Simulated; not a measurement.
**InGa3N4: the band gap up the ladder of functionals**

An exercise on one series of results from a longer session: the logs are not shown, and one member is left open.

Code: an electronic-structure code. PAW datasets, plane waves. No spin polarisation and no zero-point or thermal motion; the cell was built from a prototype and may be hypothetical.

### The system as given

The cell was relaxed beforehand with r2SCAN.

Space group Pmm2 (No. 25), orthorhombic; a = 3.256 Å, b = 6.553 Å, c = 4.622 Å in the conventional setting, 12.33 Å³ an atom. Ga has 4 N at 1.95–1.98 Å; N has 3 Ga at 1.94–1.96 Å and 1 In at 2.14 Å; Ga has 4 N at 1.94–1.98 Å; N has 4 Ga at 1.98 Å; In has 4 N at 2.12–2.14 Å.

Coordinates:

```cif
data_structure
_symmetry_space_group_name_H-M 'P 1'
_symmetry_Int_Tables_number 1
_cell_length_a 3.2561
_cell_length_b 6.5534
_cell_length_c 4.6223
_cell_angle_alpha 90.000
_cell_angle_beta 90.000
_cell_angle_gamma 90.000
_cell_volume 98.63
loop_
_atom_site_label
_atom_site_type_symbol
_atom_site_fract_x
_atom_site_fract_y
_atom_site_fract_z
_atom_site_occupancy
Ga1 Ga 0.00000 0.75989 0.99969 1
N1 N 0.50000 0.76847 0.23561 1
Ga2 Ga 0.50000 0.00000 0.49711 1
N2 N 0.00000 0.00000 0.73966 1
Ga3 Ga 0.00000 0.24011 0.99969 1
N3 N 0.50000 0.23153 0.23561 1
In1 In 0.50000 0.50000 0.49858 1
N4 N 0.00000 0.50000 0.79403 1
```

The first run:

Input file input.yaml:

```yaml
crystal:
  lattice:
    - [3.2561126545, 0.0, 0.0]
    - [0.0, 6.5533595209, 0.0]
    - [0.0, 0.0, 4.6222761011]
  atoms:
    - { symbol: Ga, position: [0.0, 0.7598914617, -0.0003058199] }
    - { symbol: "N", position: [0.5, 0.7684737381, 0.2356124127] }
    - { symbol: Ga, position: [0.5, 0.0, 0.4971146068] }
    - { symbol: "N", position: [0.0, 0.0, 0.7396602105] }
    - { symbol: Ga, position: [0.0, 0.2401085383, -0.0003058199] }
    - { symbol: "N", position: [0.5, 0.2315262619, 0.2356124127] }
    - { symbol: In, position: [0.5, 0.5, 0.4985804322] }
    - { symbol: "N", position: [0.0, 0.5, 0.794031565] }
kpoints:
  mp_grid: { grid: [8, 4, 6] }
  band_path:
    path:
      - [[0.0, 0.0, 0.0], [0.5, -1.467932466864e-34, -5.295114284631e-18], [0.5, 0.5, -5.295114284631e-18], [3.26691054294e-51, 0.5, -4.409590797554e-35], [0.0, 0.0, 0.0], [8.2682609235e-35, 3.824611586471e-51, 0.5], [0.5, -1.467932466864e-34, 0.5], [0.5, 0.5, 0.5], [-1.625344073233e-34, 0.5, 0.5], [8.2682609235e-35, 3.824611586471e-51, 0.5]]
      - [[0.5, -1.467932466864e-34, -5.295114284631e-18], [0.5, -1.467932466864e-34, 0.5]]
      - [[3.26691054294e-51, 0.5, -4.409590797554e-35], [-1.625344073233e-34, 0.5, 0.5]]
      - [[0.5, 0.5, -5.295114284631e-18], [0.5, 0.5, 0.5]]
    npoints: 10
hamiltonian:
  xc: pbe
scf:
  occupations: { method: fermi_dirac, width: 0.02 }
  n_extra_bands: 6
output:
  forces: true
  stress: true
  eigenvalues: true
```

Launch:

```sh
$ dft run input.yaml --threads 2 --pin off --max-ram 20275MiB --backend cpu --events-out ev --progress --plain --runs-dir out
```

Steps of the session up to this table: PBE band path; Single point with r2SCAN; Single point with HSE06; PBE+SOC at the same geometry; Single point with PBE0.

One table of the session follows, with a row left open; its other results are not shown here.

```
  level  gap (eV)
    PBE      0.90
 r2SCAN      1.26
  HSE06      2.05
PBE+SOC      0.90
   PBE0         ?
```

**Question.** Estimate the row for PBE0.

**Answer.** gap (eV): 2.75. In the column «gap (eV)» it is the highest.

Meshes: PBE 8×4×6, r2SCAN 8×4×6, HSE06 4×2×4, PBE+SOC 8×4×6, PBE0 4×2×4

PBE gives the least gap, 0.90 eV, and PBE0 the largest, 2.75 eV. Against HSE06, PBE is short by 1.15 eV, at 44 % of it, and r2SCAN 61 %. PBE0 lies 0.69 eV above HSE06, which differs from it by screening the long-range exchange.

To keep in mind: Warnings in the runs' records: stress scf threshold loose, stress exchange threshold loose.

Cost: 5 timed runs behind this (inputs of 8 atoms) took 16 to 74 s of wall time each (median 39 s), on 2 threads of AMD EPYC 7R13 (Zen 3), plus one NVIDIA H100 GPU for 3 of the runs. For example: PBE band structure, 16 s on 2 threads; r2SCAN single point, 20 s on 2 threads; PBE0 single point, 48 s on one NVIDIA H100 GPU, with 2 threads; HSE06 single point, 74 s on one NVIDIA H100 GPU, with 2 threads. This isn't a like-for-like benchmark. The hosts were shared with other jobs. The program was a development build.
